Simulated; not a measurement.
# CrSe2: two electronic states of one cell

An SCF can end in more than one state. Here CrSe2, a borrowed structure type, volume estimated, is run from each state found earlier: which lies lowest, and what else changes?

Computed, not measured: unnamed code, DFT, PBE, plane waves, PAW.

### Step 1. Geometry

Symmetry: P-3m1, No. 164, trigonal system. The conventional cell has a = 3.522 Å, b = 3.522 Å, c = 5.080 Å, α = 90.00°, β = 90.00°, γ = 120.00°. Cr (site symmetry -3m) is surrounded by 6 Se at 2.49 Å. Se (site symmetry 3m) is surrounded by 3 Cr at 2.49 Å.

The coordinates stand in the input below.

The states: A, Cr1 up, Cr2 down (collinear spin); B, Cr1 up, Cr2 up (collinear spin). Each run reads its own saved solution as saved_state.

### Step 2. Run from state A

The input, input.yaml:

```yaml
crystal:
  lattice:
    - [1.76124751, 3.05057239, 0.0]
    - [5.28374456, -3.05057239, 0.0]
    - [0.0, 0.0, 5.08023628]
  atoms:
    - { symbol: Cr, position: [0.0, 0.0, 0.0], spin: 3.0 }
    - { symbol: Cr, position: [0.5, 0.5, 0.0], spin: -3.0 }
    - { symbol: Se, position: [0.0, 0.3333, 0.7164] }
    - { symbol: Se, position: [0.5, 0.8333, 0.7164] }
    - { symbol: Se, position: [0.0, 0.6667, 0.2836] }
    - { symbol: Se, position: [0.5, 0.1667, 0.2836] }
kpoints:
  mp_grid: { grid: [5, 3, 4], shift: [0, 0, 0] }
magnetization:
  spin_polarized: true
scf:
  occupations: { method: fermi_dirac }
  lower_state_search: "off"
  max_iter: 200
hamiltonian:
  pseudopotentials: { kind: paw }
  xc: pbe
basis:
  ecutwfc: 420
  fft_grid_basis: typed
output:
  forces: true
  stress: true
  eigenvalues: true
  bader: true
  populations: true
  elf: true
  write_potential: true
  volumetric_format: npy
  dos:
    e_range: [-12, 8]
    de: 0.05
    projected: { site_lists: { Cr: [Cr], Se: [Se] } }
checkpoint:
  read: saved_state
```

Log, cut to the lines that bear on the results:

```text
Warning: crystal.lattice misses the space group found at crystal.symmetry.tolerance 1.0e-5 in a digit that the deck types, which is why this is a warning: making the lattice exact moves one of its numbers by a whole unit of that number's last typed decimal, or more. The operation that it [...]
Warning: checkpoint.read: basis.xc_grid differs: saved 1, current 2 (points along each axis for each point of the dense box; where the key is left out runs that use forces, runs that use the stress, dielectric runs by a finite field, finite-displacement phonons, runs of [...]
Warning: RAYON_NUM_THREADS=1 ignored (pool sized by the plan → 1); use --threads N
[...]
Pseudopotentials: kind: paw
Pseudopotential: Cr, paw, valence charge 14, recommended cutoff 420 eV (normal), Cr.paw
Pseudopotential: Se, paw, valence charge 16, recommended cutoff 420 eV (normal), Se.paw
Functional definition: PBE
[...]
Crystal: 6 atoms, lattice volume = 109.181 Å³
Basis set: ecut = 420 eV, 2135 PW (Γ), exchange–correlation on 48×90×72 points (8 copies of the dense FFT grid, shifted against one another)
Bands: 59, of which v1, the nominal top of the filled ones, is band 46 counted from 1 (45 counted from 0)
Symmetry: 4 space group operations
Space group: P2/m (ITA 10), of the structure as read, at distance tolerance 4.8e-5 Å
Magnetic group: BNS 10.49 (UNI 56), of the structure as read, at distance tolerance 4.8e-5 Å
k-points: 21 of 60
[...]
Starting moments: Σ|m| = 6 μB on 2 of 6 sites; this step starts from the density that it was given
[...]
Absolute magnetization: 5.6307 μB (∫|ρ↑−ρ↓|, with the PAW one-centre terms)
Spin contamination: 2.4493 ħ² per cell (⟨S²⟩ above its minimum at these occupations)
Per-site moments (μB) at R_I (Å): [(2.35088656632233, 1.028022674423824), (-2.35089325743167, 1.028022674423824), (0.033359932981685575, 1.028022674423824), (-0.03336001538094367, 1.028022674423824), (0.03335993298168544, 1.028022674423824), (-0.03336001538094395, 1.028022674423824)]
Free energy (F): -28633.918451 eV
[...]
E sigma→0 (E₀):  -28633.851905 eV
Entropy (-TS):   -0.133093 eV (-22.182 meV/atom)
Fermi energy:    12.037171 eV
[...]
--- Forces (eV/Å), atoms counted from 1 ---
  atom   1  Cr     0.00000000    -0.00000000     0.00000000
  atom   2  Cr     0.00000000     0.00000000     0.00000000
  atom   3  Se     0.08840672    -0.05104164     0.74745529
  atom   4  Se     0.08840252    -0.05103921     0.74745257
  atom   5  Se    -0.08840672     0.05104164    -0.74745529
  atom   6  Se    -0.08840252     0.05103921    -0.74745257
[...]
--- Stress (GPa, compression-positive) ---
        1.303493       1.169025      -0.558734
        1.169025       2.653368       0.322585
       -0.558730       0.322583       9.228848
  P = ⅓ Tr σ = 4.3952 GPa (43.952 kbar)
--- Band table (eV; the first three rows and the last of 42) ---
[...]
--- Löwdin populations: 6 sites ---
  site symbol       q [e]    m [muB]
     0     Cr     13.4644     2.6371
     1     Cr     13.4644    -2.6371
     2     Se     16.1845     0.0609
     3     Se     16.1845    -0.0609
     4     Se     16.1845     0.0609
     5     Se     16.1845    -0.0609
  spilling = 0.003622 (of n_electrons = 92.000000)
--- Bader charges: 6 sites ---
  site symbol  charge [e]  shift [e]    m [muB]
     0     Cr      1.0657     0.0015     2.5250
     1     Cr      1.0657     0.0015    -2.5250
     2     Se     -0.5328     0.0008     0.0251
     3     Se     -0.5329     0.0008    -0.0251
     4     Se     -0.5329     0.0008     0.0251
     5     Se     -0.5328     0.0008    -0.0251
  estimated error of the sums over rays = 5.9e-4 e
```

It took 53 s on 1 thread, shared host; peak memory 0.55 GiB.

### Step 3. State A: levels and charges

States per cell by energy window, from dos.tsv and pdos.tsv (tetrahedra; eV from the Fermi level):

```
from    to  total    up  down  Cr d  Se p
-6.0  -5.0   3.92  1.96  1.96  0.47  3.16
-5.0  -4.0   3.12  1.56  1.56  0.48  2.45
-4.0  -3.0   3.55  1.77  1.77  0.82  2.51
-3.0  -2.0   6.53  3.26  3.26  2.34  3.87
-2.0  -1.0   6.04  3.02  3.02  2.63  3.15
-1.0   0.0   4.71  2.35  2.35  2.74  1.78
 0.0   1.0   2.12  1.06  1.06  0.88  1.14
 1.0   2.0   5.40  2.70  2.70  4.12  1.02
 2.0   3.0   4.91  2.45  2.45  3.03  1.61
 3.0   4.0   3.69  1.85  1.85  1.85  1.59
 4.0   5.0   0.00  0.00  0.00  0.00  0.00
```

By element, from the tables in the log (a charge is positive for electrons lost): Löwdin charges also hold the electrons that the projection spills.

```
element  atoms  Bader charge (e)  Bader volume (Å³)  Löwdin charge (e)  Bader moment, size (μB)
     Cr      2             +1.07               10.7              +0.54                     2.53
     Se      4             -0.53               22.0              -0.19                     0.03
```

Löwdin charges rest on a small set of atomic orbitals that misses 0.4 % of the electrons, so they need not add up to the cell's charge and can differ from Bader's even in sign.

The main site moments: Cr1 up, Cr2 down.

### Step 4. State B: the run

input.yaml, as its differences from that of step 2:

```diff
@@ -7,3 +7,3 @@
     - { symbol: Cr, position: [0.0, 0.0, 0.0], spin: 3.0 }
-    - { symbol: Cr, position: [0.5, 0.5, 0.0], spin: -3.0 }
+    - { symbol: Cr, position: [0.5, 0.5, 0.0], spin: 3.0 }
     - { symbol: Se, position: [0.0, 0.3333, 0.7164] }
@@ -14,2 +14,16 @@
   mp_grid: { grid: [5, 3, 4], shift: [0, 0, 0] }
+  band_path:
+    path:
+      - [0.0, 0.0, 0.0]
+      - [0.50000004, 0.49999996, 0.0]
+      - [0.6666667, -4.0e-08, 0.0]
+      - [0.0, 0.0, 0.0]
+      - [0.0, 0.0, 0.5]
+      - [0.50000004, 0.49999996, 0.5]
+      - [0.6666667, -4.0e-08, 0.5]
+      - [0.0, 0.0, 0.5]
+      - [0.50000004, 0.49999996, 0.5]
+      - [0.50000004, 0.49999996, 0.0]
+      - [0.6666667, -4.0e-08, 0.5]
+    npoints: 6
 magnetization:
```

Log, cut to the lines that bear on the results:

```text
Warning: crystal.lattice misses the space group found at crystal.symmetry.tolerance 1.0e-5 in a digit that the deck types, which is why this is a warning: making the lattice exact moves one of its numbers by a whole unit of that number's last typed decimal, or more. The operation that it [...]
Warning: checkpoint.read: basis.xc_grid differs: saved 1, current 2 (points along each axis for each point of the dense box; where the key is left out runs that use forces, runs that use the stress, dielectric runs by a finite field, finite-displacement phonons, runs of [...]
Warning: RAYON_NUM_THREADS=1 ignored (pool sized by the plan → 1); use --threads N
[...]
[... 4 set-up lines as earlier in the session ...]
[...]
Crystal: 6 atoms, lattice volume = 109.181 Å³
Basis set: ecut = 420 eV, 2135 PW (Γ), exchange–correlation on 48×90×72 points (8 copies of the dense FFT grid, shifted against one another)
[...]
  atom   1  Cr     0.00000000     0.00000000     0.00000000
  atom   2  Cr     0.00000000     0.00000000    -0.00000000
  atom   3  Se    -0.01057198     0.00610373     0.96443581
  atom   4  Se    -0.01057198     0.00610373     0.96443581
  atom   5  Se     0.01057198    -0.00610373    -0.96443581
  atom   6  Se     0.01057198    -0.00610373    -0.96443581
[...]
--- Stress (GPa, compression-positive) ---
        2.270646       0.199635      -0.073155
        0.199635       2.501164       0.042236
       -0.073182       0.042252       8.716268
  P = ⅓ Tr σ = 4.4960 GPa (44.960 kbar)
--- Band table (eV; the first three rows and the last of 42) ---
[...]
--- Löwdin populations: 6 sites ---
  site symbol       q [e]    m [muB]
     0     Cr     13.4665     2.7066
     1     Cr     13.4665     2.7066
     2     Se     16.1853    -0.2313
     3     Se     16.1853    -0.2313
     4     Se     16.1853    -0.2313
     5     Se     16.1853    -0.2313
  spilling = 0.003543 (of n_electrons = 92.000000)
--- Bader charges: 6 sites ---
  site symbol  charge [e]  shift [e]    m [muB]
     0     Cr      1.0656     0.0015     2.5656
     1     Cr      1.0655     0.0015     2.5656
     2     Se     -0.5327     0.0008    -0.1537
     3     Se     -0.5328     0.0008    -0.1537
     4     Se     -0.5328     0.0008    -0.1537
     5     Se     -0.5328     0.0008    -0.1537
  estimated error of the sums over rays = 6.0e-4 e
```

Run time: 59 s. Hardware: 1 thread, shared host; peak memory 0.7 GiB.

### Step 5. What state B looks like

Counts of states in windows (eV from the Fermi level; tetrahedra), total and projected:

```
from    to  total    up  down  Cr d  Se p
-6.0  -5.0   3.71  2.01  1.70  0.44  3.00
-5.0  -4.0   3.26  1.55  1.71  0.48  2.57
-4.0  -3.0   3.47  2.08  1.39  0.81  2.46
-3.0  -2.0   6.51  3.60  2.90  2.22  3.96
-2.0  -1.0   5.46  2.75  2.71  2.30  2.95
-1.0   0.0   5.60  4.16  1.44  3.30  2.08
 0.0   1.0   2.18  1.77  0.41  0.94  1.10
 1.0   2.0   4.01  1.28  2.73  2.98  0.81
 2.0   3.0   6.47  2.35  4.12  4.18  1.95
 3.0   4.0   3.23  0.45  2.78  1.66  1.38
 4.0   5.0   0.12  0.00  0.12  0.06  0.05
```

Gathered by element (positive charge: electrons given up): Löwdin charges also hold the electrons that the projection spills.

```
element  atoms  Bader charge (e)  Bader volume (Å³)  Löwdin charge (e)  Bader moment, size (μB)
     Cr      2             +1.07               10.6              +0.53                     2.57
     Se      4             -0.53               22.0              -0.19                     0.15
```

Löwdin charges rest on a small set of atomic orbitals that misses 0.4 % of the electrons, so they need not add up to the cell's charge and can differ from Bader's even in sign.

The main site moments: Cr1 up, Cr2 up.

### Step 6. Comparison

```
state  free energy (meV/atom)  largest site moment (μB)  size of the net moment (μB/cell)  gap (eV)  pressure (GPa)  largest force (eV/Å)  SCF cycles
    A                    11.7                      2.35                              0.00     metal             4.4                  0.75          12
    B                     0.0                      2.40                              4.52     metal             4.5                  0.96          12
```

What this shows: State B wins by 11.7 meV per atom over A. Every run converged, so convergence alone does not show that a state is the lowest.

Limits of this run: the k mesh is coarse for a cell without a gap.
